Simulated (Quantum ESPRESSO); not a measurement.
CuO:

```xyz
2
Lattice="2.5526 0.0000 0.0000 0.0000 2.5526 0.0000 0.0000 0.0000 2.5526" Properties=species:S:1:pos:R:3 pbc="T T T"
Cu    0.0000    0.0000    0.0000
O     1.2763    1.2763    1.2763
```

Measurements of this composition are mostly on another form, of space group No. 15.

Base run:

- Program: Quantum ESPRESSO 7.5
- Functional: PBEsol
- Potentials or basis: SSSP 1.3 efficiency PBE
- Cutoff: 748 eV
- Density cutoff: 5987 eV
- k mesh: 10 × 10 × 10
- Occupations: fermi-dirac, width 0.05 eV
- Spin: no spin polarisation
- Hubbard terms: Cu d U = 2 eV

Its results: band gap on the k mesh none (metal or under the smearing width); pressure 11.0 GPa.

Q: The run is repeated on the same cell with these changes: hubbard terms from Cu d U = 2 eV to Cu d U = 3 eV. What comes out?

A: Band gap on the k mesh none (metal or under the smearing width); pressure 11.9 GPa.

Caveats: the potentials were made for another functional, which shifts forces and pressure; an odd number of electrons without spin polarisation forces a metal; a magnetic or distorted state may lie lower; the run has no spin polarisation; U without spin polarisation on a metal has little footing.

Of two timed runs behind this (PBEsol+U single point; inputs of 2 atoms), the shorter took 31 s of wall time and the longer 33 s, on one thread of AMD EPYC 7571. Launch command: `OMP_NUM_THREADS=1 pw.x -in pw.in > pw.out`. The hosts were shared with other jobs, which can slow a run.
